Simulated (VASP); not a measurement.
# Ga2AsP (R3m) in VASP: a series of runs

One crystal, Ga2AsP, is run at these levels: PBEsol, LDA; tasks: band structure.

Program: VASP 6.6.1. These are calculated values, not measurements. Logs are shortened: lines on timing, memory, paths and dates and some standing lists are left out, and cuts for length are marked.

**1. The crystal as given**

The structure is trigonal, space group R3m (No. 160). Conventional cell: a = 3.968 Å, b = 3.968 Å, c = 18.971 Å, α = 90.00°, β = 90.00°, γ = 120.00°. Around Ga (site symmetry 3m) lie 3 P at 2.40 Å and 1 As at 2.43 Å. Around Ga (site symmetry 3m) lie 1 P at 2.34 Å and 3 As at 2.44 Å. P (site symmetry 3m) is surrounded by 4 Ga at 2.34 to 2.40 Å. As (site symmetry 3m) is surrounded by 4 Ga at 2.43 to 2.44 Å.

The cell comes from a database or a generator and needn't be the stable form of this composition.

**2. Band structure, PBEsol**

Contents of POSCAR:

```
Ga2AsP                                  
1.0
   -0.0000000000     -2.8057260680     -2.8057260680
   -2.8057260680      0.0000000000     -2.8057260680
    2.7157385929      2.7157385929     -5.5214646609
  Ga              P               As            
     2     1     1
Direct
     0.5028719117035911    0.5028719117035911    0.4913842648892268
     0.9978880635248808    0.9978880635248808    0.0063358094253573
     0.8745121516418064    0.8745121516418064    0.3764635450745806
     0.3747278731297216    0.3747278731297216    0.8758163806108353
```

Contents of INCAR.step1:

```
SYSTEM = Ga2AsP
  PREC = Accurate
  ENCUT = 520
  EDIFF = 1E-7
  ISMEAR = 0
  SIGMA = 0.02
  LREAL = .False.
  LASPH = .True.
  NELM = 100
  ALGO = Normal
  ISIF = 2
  LWAVE = .False.
  LCHARG = .True.
  GGA = PS
  NBANDS = 26
```

Contents of KPOINTS.step1:

```
regular mesh
0
Gamma
  3 3 3
  0 0 0
```

Contents of INCAR.step2:

```
SYSTEM = Ga2AsP
  PREC = Accurate
  ENCUT = 520
  EDIFF = 1E-7
  ISMEAR = 0
  SIGMA = 0.05
  LREAL = .False.
  LASPH = .True.
  NELM = 100
  ALGO = Normal
  ISIF = 2
  LWAVE = .False.
  LCHARG = .False.
  GGA = PS
  NBANDS = 26
  ICHARG = 11
```

Contents of KPOINTS.step2:

```
path GLB1,BZGX,QFP1Z,LP
10
line-mode
reciprocal
 0.0000000000  0.0000000000  0.0000000000  G
 0.0000000000 -0.5000000000  0.0000000000  L

 0.0000000000 -0.5000000000  0.0000000000  L
 0.3750000000 -0.3125000000  0.1875000000  B1

 0.3125000000 -0.3125000000  0.5000000000  B
 0.0000000000  0.0000000000  0.5000000000  Z

 0.0000000000  0.0000000000  0.5000000000  Z
 0.0000000000  0.0000000000  0.0000000000  G

 0.0000000000  0.0000000000  0.0000000000  G
 0.3437500000 -0.3437500000  0.0000000000  X

 0.3437500000 -0.3125000000  0.3437500000  Q
 0.5000000000  0.0000000000  0.5000000000  F

 0.5000000000  0.0000000000  0.5000000000  F
 0.4687500000  0.0000000000  0.6562500000  P1

 0.4687500000  0.0000000000  0.6562500000  P1
 0.0000000000  0.0000000000  0.5000000000  Z

 0.0000000000 -0.5000000000  0.0000000000  L
 0.0000000000 -0.4687500000  0.3437500000  P
```

Potentials or basis: VASP PAW PBE potentials, release 64 (Ga_d, P, As).

Command:

```console
cat potpaw_PBE.64/Ga_d/POTCAR potpaw_PBE.64/P/POTCAR potpaw_PBE.64/As/POTCAR > POTCAR
cp INCAR.step1 INCAR
cp KPOINTS.step1 KPOINTS
mpirun -np 1 vasp_std > vasp.out
cp INCAR.step2 INCAR
cp KPOINTS.step2 KPOINTS
mpirun -np 1 vasp_std > vasp.out
```

OUTCAR:

```text
SYSTEM = Ga2AsP
   PREC = Accurate
   ENCUT = 520
   EDIFF = 1E-7
   ISMEAR = 0
   LREAL = .False.
   LASPH = .True.
   NELM = 100
   ISIF = 2
   GGA = PS
   ICHARG = 11

 ion  position               nearest neighbor table
   1  0.503  0.503  0.491-   3 2.40   3 2.40   3 2.40   4 2.43
   2  0.998  0.998  0.006-   3 2.34   4 2.44   4 2.44   4 2.44
   3  0.875  0.875  0.376-   2 2.34   1 2.40   1 2.40   1 2.40
   4  0.375  0.375  0.876-   1 2.43   2 2.44   2 2.44   2 2.44

  LATTYP: Found a trigonal (rhomboedric) cell.
 ALAT       =     6.7258489584
 COS(alpha) =     0.8259811421

  Lattice vectors:

 A1 = (   2.7157385929,   5.5214646609,  -2.7157385929)
 A2 = (   5.5214646609,   2.7157385929,  -2.7157385929)
 A3 = (   2.7157385929,   2.7157385929,  -5.5214646609)

Analysis of symmetry for initial positions (statically):
=====================================================================
 Subroutine PRICEL returns:
 Original cell was already a primitive cell.

 Routine SETGRP: Setting up the symmetry group for a
 trigonal (rhombohedral) supercell.

 Subroutine GETGRP returns: Found  6 space group operations
 (whereof  6 operations were pure point group operations)
 out of a pool of 12 trial point group operations.

The static configuration has the point symmetry C_3v.

Analysis of symmetry for dynamics (positions and initial velocities):
=====================================================================
 Subroutine PRICEL returns:
 Original cell was already a primitive cell.

 Routine SETGRP: Setting up the symmetry group for a
 trigonal (rhombohedral) supercell.

 Subroutine GETGRP returns: Found  6 space group operations
 (whereof  6 operations were pure point group operations)
 out of a pool of 12 trial point group operations.

The dynamic configuration has the point symmetry C_3v.

 Subroutine INISYM returns: Found  6 space group operations
 (whereof  6 operations are pure point group operations),
 and found     1 'primitive' translations

----------------------------------------------------------------------------------------

                                     Primitive cell

  volume of cell :      86.2226

  direct lattice vectors                    reciprocal lattice vectors
     0.000000000 -2.805726068 -2.805726068     0.088371437 -0.268042545 -0.088371437
    -2.805726068  0.000000000 -2.805726068    -0.268042545  0.088371437 -0.088371437
     2.715738593  2.715738593 -5.521464661     0.091299672  0.091299672 -0.091299672

  length of vectors
     3.967895858  3.967895858  6.725848958     0.295746222  0.295746222  0.158135671

  position of ions in fractional coordinates (direct lattice)
     0.502871912  0.502871912  0.491384265
     0.997888064  0.997888064  0.006335809
     0.874512152  0.874512152  0.376463545
     0.374727873  0.374727873  0.875816381

  ion indices of the primitive-cell ions
   primitive index   ion index
                 1           1
                 2           2
                 3           3
                 4           4

----------------------------------------------------------------------------------------

 KPOINTS: path GLB1,BZGX,QFP1Z,LP

Interpolating k-points between supplied coordinates.

 Line segments in fractional coordinates (reciprocal lattice):
    0.000000  0.000000  0.000000  ...  0.000000 -0.500000  0.000000
    0.000000 -0.500000  0.000000  ...  0.375000 -0.312500  0.187500
    0.312500 -0.312500  0.500000  ...  0.000000  0.000000  0.500000
    0.000000  0.000000  0.500000  ...  0.000000  0.000000  0.000000
    0.000000  0.000000  0.000000  ...  0.343750 -0.343750  0.000000
    0.343750 -0.312500  0.343750  ...  0.500000  0.000000  0.500000
    0.500000  0.000000  0.500000  ...  0.468750  0.000000  0.656250
    0.468750  0.000000  0.656250  ...  0.000000  0.000000  0.500000
    0.000000 -0.500000  0.000000  ...  0.000000 -0.468750  0.343750

 Generated    10 points on each line segment, for a total of     90 k-points:

 Following reciprocal coordinates:
            Coordinates               Weight
  0.000000  0.000000  0.000000      0.011111
  0.000000 -0.055556  0.000000      0.011111
  0.000000 -0.111111  0.000000      0.011111
  0.000000 -0.166667  0.000000      0.011111
  0.000000 -0.222222  0.000000      0.011111
  0.000000 -0.277778  0.000000      0.011111
[... 16 lines left out ...]
  0.243056 -0.243056  0.500000      0.011111
  0.208333 -0.208333  0.500000      0.011111
 [... further k-points ...]
   k-points           NKPTS =     90   k-points in BZ     NKDIM =     90   number of bands    NBANDS=     26
   number of dos      NEDOS =    301   number of ions     NIONS =      4
   total plane-waves  NPLWV =  45000
   dimension x,y,z NGX =    30 NGY =   30 NGZ =   50
   dimension x,y,z NGXF=    60 NGYF=   60 NGZF=  100
   ions per type =               2   1   1
   NGX,Y,Z   is equivalent  to a cutoff of  12.57, 12.57, 12.36 a.u.
   NGXF,Y,Z  is equivalent  to a cutoff of  25.14, 25.14, 24.72 a.u.
 SYSTEM =  Ga2AsP
   PREC   = accura    normal or accurate (medium, high low for compatibility)
   ISTART =      0    job   : 0-new  1-cont  2-samecut
   ICHARG =     11    charge: 1-file 2-atom 10-const
   ISPIN  =      1    spin polarized calculation?
   LNONCOLLINEAR =      F non collinear calculations
   LSORBIT =      F    spin-orbit coupling
   LASPH  =      T    aspherical Exc in radial PAW
   ENCUT  =  520.0 eV  38.22 Ry    6.18 a.u.   7.38  7.38 12.51*2*pi/ulx,y,z
   NELM   =    100;   NELMIN=  2; NELMDL=  0     # of ELM steps
   EDIFF  = 0.1E-06   stopping-criterion for ELM
   LREAL  =      F    real-space projection
   EDIFFG = 0.1E-05   stopping-criterion for IOM
   NSW    =      0    number of steps for IOM
   IBRION =     -1    ionic relax: 0-MD 1-quasi-New 2-CG
   NFREE  =      0    steps in history (QN), initial steepest desc. (CG)
   ISIF   =      2    stress and relaxation
   ISYM   =      2    0-nonsym 1-usesym 2-fastsym
   POTIM  = 0.5000    time-step for ionic-motion
   TEBEG  =    0.0;   TEEND  =   0.0 temperature during run
   PSTRESS=    0.0 pullay stress
   NELECT =      36.0000    total number of electrons
   NUPDOWN=      -1.0000    fix difference up-down
   EMIN   =  10.00;   EMAX   =-10.00  energy-range for DOS
   EFERMI =   0.00;   METHOD = LEGACY
   ISMEAR =     0;   SIGMA  =   0.05  broadening in eV -4-tet -1-fermi 0-gaus
   EFERMI_NEDOS =   21; number of points for ismear=-14 and -15
   IALGO  =     38    algorithm
   IMIX   =      4    mixing-type and parameters
     AMIX     =   0.40;   BMIX     =  1.00
     AMIX_MAG =   1.60;   BMIX_MAG =  1.00
  volume/ion in A,a.u.               =      21.56       145.46
  Fermi-wavevector in a.u.,A,eV,Ry     =   1.223588  2.312246 20.370203  1.497168
  Thomas-Fermi vector in A             =   2.358693
   LORBIT       =      0    0 simple, 1 ext, 2 COOP (PROOUT), +10 PAW based schemes
   GGA     = PS    functional components
   LHFCALC =     F    Hartree Fock is set to
   AEXX    =    0.0000 exact exchange contribution
   IVDW    =     0    specifies the selected vdW correction
   LEPSILON=     F    determine dielectric tensor
   LRPA    =     F    only Hartree local field effects (RPA)
 non-spin polarized calculation
 Gauss-broadening in eV      SIGMA  =   0.05
  energy-cutoff  :      520.00
  volume of cell :       86.22
 maximum number of plane-waves:      2369
 NGX is ok and might be reduce to    30

 number of electron      36.0000004 magnetization

 Free energy of the ion-electron system (eV)
  ---------------------------------------------------
  ext. energy  EPLUGINS =         0.00000000
  ---------------------------------------------------
  free energy    TOTEN  =       -16.82722634 eV

  energy without entropy =      -16.82722634  energy(sigma->0) =      -16.82722634

 E-fermi :   4.4688     XC(G=0):  -9.8345

 val. band max:        4.2357135773   @ k =   0.0000   0.0000   0.0000
 cond. band min:       5.0187144582   @ k =   0.0000   0.0000   0.0000
 fundamental gap:      0.7830008809
 Fermi energy:         4.4688433508

 k-point     1 :       0.0000    0.0000    0.0000
  band No.  band energies     occupation
      1     -10.6866      2.00000
      2     -10.6090      2.00000
      3     -10.6090      2.00000
      4     -10.5447      2.00000
      5     -10.5447      2.00000
      6     -10.5299      2.00000
[... 18 lines left out ...]
     25       8.6659      0.00000
     26      11.8029      0.00000

 k-point     2 :       0.0000   -0.0556    0.0000
  band No.  band energies     occupation
      1     -10.6862      2.00000
      2     -10.6106      2.00000
      3     -10.6081      2.00000
      4     -10.5451      2.00000
      5     -10.5444      2.00000
      6     -10.5293      2.00000
[... 18 lines left out ...]
     25       8.7783      0.00000
     26      11.9870      0.00000

 k-point     3 :       0.0000   -0.1111    0.0000
  band No.  band energies     occupation
      1     -10.6852      2.00000
      2     -10.6150      2.00000
      3     -10.6055      2.00000
      4     -10.5462      2.00000
      5     -10.5435      2.00000
      6     -10.5276      2.00000
[... 18 lines left out ...]
     25       9.0981      0.00000
     26      12.2816      0.00000

 k-point     4 :       0.0000   -0.1667    0.0000
  band No.  band energies     occupation
      1     -10.6841      2.00000
      2     -10.6215      2.00000
      3     -10.6018      2.00000
      4     -10.5478      2.00000
      5     -10.5420      2.00000
      6     -10.5260      2.00000
[... 18 lines left out ...]
     25       9.5807      0.00000
     26      12.2394      0.00000
[... 496 lines left out ...]
      1     -10.6856      2.00000
      2     -10.6568      2.00000
      3     -10.5891      2.00000
      4     -10.5504      2.00000
      5     -10.5398      2.00000
      6     -10.5201      2.00000
[... 18 lines left out ...]
     25      11.2060      0.00000
     26      11.3930      0.00000

 k-point    23 :       0.2431   -0.2431    0.5000
  band No.  band energies     occupation
      1     -10.6858      2.00000
      2     -10.6544      2.00000
      3     -10.5889      2.00000
      4     -10.5518      2.00000
      5     -10.5396      2.00000
      6     -10.5200      2.00000
[... 18 lines left out ...]
     25      11.0644      0.00000
     26      11.2536      0.00000

 k-point    24 :       0.2083   -0.2083    0.5000
  band No.  band energies     occupation
      1     -10.6848      2.00000
      2     -10.6500      2.00000
      3     -10.5897      2.00000
      4     -10.5522      2.00000
      5     -10.5401      2.00000
      6     -10.5207      2.00000
[... 18 lines left out ...]
     25      11.0954      0.00000
     26      11.3021      0.00000

 [... further k-points ...]

------------------------ aborting loop because EDIFF is reached ----------------------------------------

  FORCE on cell =-STRESS in cart. coord.  units (eV):
  Direction    XX          YY          ZZ          XY          YZ          ZX
  --------------------------------------------------------------------------------------
  -------------------------------------------------------------------------------------
  Total        2.1772525      2.1772525      2.1772525     -0.4266859      0.4266859      0.4266859
  in kB       40.4574090     40.4574090     40.4574090     -7.9286192      7.9286192      7.9286192
  external PRESSURE =      40.4574090 kB  Pullay stress =       0.0000000 kB

 VOLUME and BASIS-vectors are now :
 -----------------------------------------------------------------------------
  energy-cutoff  :      520.00
  volume of cell :       86.22
      direct lattice vectors                 reciprocal lattice vectors
     0.000000000 -2.805726068 -2.805726068     0.088371437 -0.268042545 -0.088371437
    -2.805726068  0.000000000 -2.805726068    -0.268042545  0.088371437 -0.088371437
     2.715738593  2.715738593 -5.521464661     0.091299672  0.091299672 -0.091299672

 POSITION                                       TOTAL-FORCE (eV/Angst)
 -----------------------------------------------------------------------------------
     -0.07645     -0.07645     -5.53500         0.085502      0.085502     -0.085502
     -2.78259     -2.78259     -5.63458         0.096648      0.096648     -0.096648
     -1.43126     -1.43126     -6.98591        -0.080932     -0.080932      0.080932
      1.32710      1.32710     -6.93856        -0.101218     -0.101218      0.101218
 -----------------------------------------------------------------------------------
    total drift:                               -0.015232     -0.015232      0.015266

  FREE ENERGIE OF THE ION-ELECTRON SYSTEM (eV)
  ---------------------------------------------------
  free  energy   TOTEN  =       -16.8272263414 eV

  energy  without entropy=      -16.8272263414  energy(sigma->0) =      -16.82722634
```

It took 2.1 min on 1 thread of AMD EPYC 7R13 (Zen 3), shared host; peak memory 0.3 GiB.

Results:

| Property | Result |
| --- | --- |
| Band gap on the k mesh | 0.78 eV, direct |
| Band gap along the path | 0.78 eV, direct |

Levels at the corners of the path, in eV from the valence-band top:
```
point  band 15  band 16  band 17  band 18  band 19  band 20  band 21  band 22
    Γ    -1.39    -0.04    -0.04     0.00     0.78     1.01     3.50     3.50
    L    -3.39    -3.27    -2.39    -1.96     1.84     2.29     4.86     4.92
    L    -3.39    -3.27    -2.39    -1.96     1.84     2.29     4.86     4.92
   B1    -3.99    -3.76    -2.26    -2.07     2.47     2.64     4.93     5.46
    B    -3.99    -3.76    -2.26    -2.07     2.47     2.64     4.93     5.46
    Z    -1.13    -1.13    -0.55    -0.55     1.17     1.63     4.22     4.22
    Z    -1.13    -1.13    -0.55    -0.55     1.17     1.63     4.22     4.22
    Γ    -1.39    -0.04    -0.04     0.00     0.78     1.01     3.50     3.50
    Γ    -1.39    -0.04    -0.04     0.00     0.78     1.01     3.50     3.50
    X    -4.16    -3.64    -2.43    -2.02     2.20     3.65     4.31     5.17
    Q    -4.16    -3.64    -2.43    -2.02     2.20     3.65     4.31     5.17
    F    -2.89    -2.69    -1.17    -1.13     1.15     1.27     1.64     4.47
    F    -2.89    -2.69    -1.17    -1.13     1.15     1.27     1.64     4.47
   P1    -2.80    -2.80    -1.88    -1.33     1.31     1.85     2.09     4.40
   P1    -2.80    -2.80    -1.88    -1.33     1.31     1.85     2.09     4.40
    Z    -1.13    -1.13    -0.55    -0.55     1.17     1.63     4.22     4.22
    L    -3.39    -3.27    -2.39    -1.96     1.84     2.29     4.86     4.92
    P    -2.80    -2.80    -1.88    -1.33     1.31     1.85     2.09     4.40
```

Caveat: the k mesh is coarse (spacing up to 0.62 Å⁻¹), so the values aren't converged; the log is that of the step along the path at fixed density, whose energy, stress, charges and moments have no meaning; the PAW data sets were made with another functional, which shifts forces and pressure a little.

[end of part 1 of 2]
